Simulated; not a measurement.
The calculation used DFT PBE, scalar-relativistic, plane waves, PAW. All cells share a 420 eV cutoff and Γ-centred k meshes spaced at most about 0.3 Å⁻¹ (about 0.25 or finer for metals, 2π included). No spin polarisation in the final relaxations.

Temperature and zero-point effects are left out.

Two relaxed structures of PdPt2Se6:

A.

```cif
data_structure
_symmetry_space_group_name_H-M 'P-3m1'
_symmetry_Int_Tables_number 164
_cell_length_a 3.7500
_cell_length_b 3.7500
_cell_length_c 18.8659
_cell_angle_alpha 90.000
_cell_angle_beta 90.000
_cell_angle_gamma 120.000
_cell_volume 229.76
loop_
_atom_site_label
_atom_site_type_symbol
_atom_site_symmetry_multiplicity
_atom_site_Wyckoff_symbol
_atom_site_fract_x
_atom_site_fract_y
_atom_site_fract_z
_atom_site_occupancy
Pd1 Pd 1 a 0.00000 0.00000 0.00000 1
Pt1 Pt 2 c 0.00000 0.00000 0.32901 1
Se1 Se 2 d 0.33333 0.66667 0.06907 1
Se2 Se 2 d 0.33333 0.66667 0.39836 1
Se3 Se 2 d 0.33333 0.66667 0.74028 1
```

B.

```cif
data_structure
_symmetry_space_group_name_H-M 'P-31m'
_symmetry_Int_Tables_number 162
_cell_length_a 6.5683
_cell_length_b 6.5683
_cell_length_c 5.1774
_cell_angle_alpha 90.000
_cell_angle_beta 90.000
_cell_angle_gamma 120.000
_cell_volume 193.44
loop_
_atom_site_label
_atom_site_type_symbol
_atom_site_symmetry_multiplicity
_atom_site_Wyckoff_symbol
_atom_site_fract_x
_atom_site_fract_y
_atom_site_fract_z
_atom_site_occupancy
Pd1 Pd 1 a 0.00000 0.00000 0.00000 1
Pt1 Pt 2 c 0.33333 0.66667 0.00000 1
Se1 Se 6 k 0.33562 0.00000 0.24925 1
```

Problem. Which placement of the atoms is lower in energy, and by how much?

Solution. They are level within the accuracy (1 meV/atom apart, with A the lower in these runs). The two share one framework of sites and differ in which element sits where. A has Pd and Pt ordered on cadmium iodide sites, space group P-3m1 (No. 164), 25.5 Å³/atom and a gap of 0.42 eV on its mesh; B has Pd and Pt ordered on cadmium iodide sites, space group P-31m (No. 162), 21.5 Å³/atom and no gap. Counting Se atoms around Pd and Pt (those within 1.25 times the shortest such distance or 1.15 times the sum of covalent radii, 1.27 where that leaves under three), A and B both have Pd 6, Pt 6. Both come from invented guesses.

The k mesh leaves some 4 meV/atom of noise in the energy of each metallic cell. Weakly bound directions are ill-defined at this level, which has no dispersion term (P-3m1, P-31m), and this can change margins and order among such cells. These runs have no spin–orbit coupling, which can matter for Pt. Kohn–Sham gaps at this level usually fall short of measured ones. Cells relaxed within their symmetry can be saddle points.

Run times: of two of the runs behind this (PBE cell relaxation; inputs of 9 atoms), the shorter took 78 s of wall time and the longer 2.4 min, on one thread of Arm Neoverse V2. Launch command: `dft run input.yaml --threads 1 --pin off --max-ram 2560MiB --backend cpu --events-out ev --progress --plain --runs-dir out`. The hosts were shared with other jobs. The program was a development build.
